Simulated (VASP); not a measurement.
# Au₂₀H: adsorption on a surface

Au₂₀H, slab, 21 atoms in the cell. PBE with D3(BJ); PAW potentials Au, H (PBE set).

Crystal: Au, Fm-3m; Vacuum (Å): 16; k-point spacing in the plane (1/Å): 0.16; Face: (1 1 1); Atomic planes: 5; Dipole correction: yes; Starting cell: bulk cell relaxed first with the same functional; Adsorbate: H; Site: bridge; Surface cell: 2, 2; Vacuum around the gas molecule (Å): 13.

## Input

INCAR.step1:
```
SYSTEM = HAu20
PREC     = Accurate       ! precision mode
ENCUT    = 450            ! plane-wave cutoff, eV
EDIFF    = 1E-6           ! SCF threshold, eV
ISMEAR   = 0              ! smearing method
SIGMA    = 0.01           ! smearing width, eV
LREAL    = .False.        ! projectors in reciprocal space
LASPH    = .True.         ! aspherical terms in the spheres
ALGO     = Normal         ! electronic algorithm
NELM     = 120            ! most SCF steps
LWAVE    = .False.        ! write WAVECAR
LCHARG   = .False.        ! write CHGCAR
GGA      = PE             ! functional
IVDW     = 12             ! dispersion correction
IBRION   = 2              ! ionic algorithm
NSW      = 40             ! ionic steps
EDIFFG   = -0.01          ! ionic threshold
ISYM     = 0             
```

INCAR.step2:
```
SYSTEM = HAu20
PREC     = Accurate       ! precision mode
ENCUT    = 450            ! plane-wave cutoff, eV
EDIFF    = 1E-7           ! SCF threshold, eV
ISMEAR   = 1              ! smearing method
SIGMA    = 0.05           ! smearing width, eV
LREAL    = Auto         
LASPH    = .True.         ! aspherical terms in the spheres
ALGO     = Normal         ! electronic algorithm
NELM     = 120            ! most SCF steps
LWAVE    = .False.        ! write WAVECAR
LCHARG   = .False.        ! write CHGCAR
GGA      = PE             ! functional
IVDW     = 12             ! dispersion correction
KPAR     = 4            
LVHAR    = .True.       
LVACPOTAV= .True.       
LDIPOL   = .True.       
IDIPOL   = 3            
DIPOL    = 0.5 0.5 0.5  
AMIN     = 0.01          
```

KPOINTS.step1:
```
Automatic mesh
0
Gamma
  1 1 1
  0 0 0
```

KPOINTS.step2:
```
Automatic mesh
0
Gamma
  8 8 1
  0 0 0
```

POSCAR.step1:
```
H
1.0
   13.7500000000      0.0000000000      0.0000000000
    0.0000000000     14.0500000000      0.0000000000
    0.0000000000      0.0000000000     14.3500000000
H
2
Direct
    0.5000000000      0.5000000000      0.4738675958
    0.5000000000      0.5000000000      0.5261324042
```

POSCAR.step2:
```
Au
1.0
    5.7905573388      0.0000000000      0.0000000000
   -2.8952786694      5.0147697575      0.0000000000
    0.0000000000      0.0000000000     25.4559405362
Au
20
Direct
    0.1666666667      0.0833333333      0.3142684902
    0.1666666667      0.5833333333      0.3142684902
    0.6666666667      0.0833333333      0.3142684902
    0.6666666667      0.5833333333      0.3142684902
    0.5000000000      0.2500000000      0.4071342451
    0.5000000000      0.7500000000      0.4071342451
    0.0000000000      0.2500000000      0.4071342451
    0.0000000000      0.7500000000      0.4071342451
    0.8333333333      0.4166666667      0.5000000000
    0.8333333333      0.9166666667      0.5000000000
    0.3333333333      0.4166666667      0.5000000000
    0.3333333333      0.9166666667      0.5000000000
    0.1666666667      0.5833333333      0.5928657549
    0.1666666667      0.0833333333      0.5928657549
    0.6666666667      0.5833333333      0.5928657549
    0.6666666667      0.0833333333      0.5928657549
    0.5000000000      0.7500000000      0.6857315098
    0.5000000000      0.2500000000      0.6857315098
    0.0000000000      0.7500000000      0.6857315098
    0.0000000000      0.2500000000      0.6857315098
```

POSCAR.step3:
```
HAu20
1.0
    5.7905573388      0.0000000000      0.0000000000
   -2.8952786694      5.0147697575      0.0000000000
    0.0000000000      0.0000000000     26.3983478308
Au H
20 1
Direct
    0.1666666667      0.0833333333      0.3030492685
    0.1666666667      0.5833333333      0.3030492685
    0.6666666667      0.0833333333      0.3030492685
    0.6666666667      0.5833333333      0.3030492685
    0.5000000000      0.2500000000      0.3925997642
    0.5000000000      0.7500000000      0.3925997642
    0.0000000000      0.2500000000      0.3925997642
    0.0000000000      0.7500000000      0.3925997642
    0.8333333333      0.4166666667      0.4821502599
    0.8333333333      0.9166666667      0.4821502599
    0.3333333333      0.4166666667      0.4821502599
    0.3333333333      0.9166666667      0.4821502599
    0.1666666667      0.5833333333      0.5717007557
    0.1666666667      0.0833333333      0.5717007557
    0.6666666667      0.5833333333      0.5717007557
    0.6666666667      0.0833333333      0.5717007557
    0.5000000000      0.7500000000      0.6612512513
    0.5000000000      0.2500000000      0.6612512513
    0.0000000000      0.7500000000      0.6612512513
    0.0000000000      0.2500000000      0.6612512513
    0.2500000000      0.7500000000      0.6969507315
```

Commands (each step's output is kept before the next begins):
```
cat potpaw_PBE.64/H/POTCAR > POTCAR
cp INCAR.step1 INCAR
cp KPOINTS.step1 KPOINTS
cp POSCAR.step1 POSCAR
mpirun -np 4 vasp_gam > vasp.out
cat potpaw_PBE.64/Au/POTCAR > POTCAR
rm WAVECAR CHG
cp INCAR.step2 INCAR
cp KPOINTS.step2 KPOINTS
cp POSCAR.step2 POSCAR
mpirun -np 4 vasp_std > vasp.out
cat potpaw_PBE.64/Au/POTCAR potpaw_PBE.64/H/POTCAR > POTCAR
rm WAVECAR CHG
cp POSCAR.step3 POSCAR
mpirun -np 4 vasp_std > vasp.out
```

## Result

- Adsorption energy (eV per adsorbate): 0.17
- Height over the top plane (Å): 0.94
- Shortest bond to the surface (Å): 1.73
- Moved sideways (Å): 0.00
- Change of the work function (eV): -0.20

The work function changes by -0.20 eV.

Limits: H on the (111) face, one per 2×2 surface cell, energies counted from the clean slab and half an H₂ molecule, negative if the adsorbate binds; the slab and the adsorbate keep their starting positions, so the energy isn't that of the relaxed adsorbate, and a positive one only means uphill from that reference.

VASP 6.6.1 took 1566 s on 4 cores (Intel Xeon 6975P-C (Granite Rapids)), a shared host.
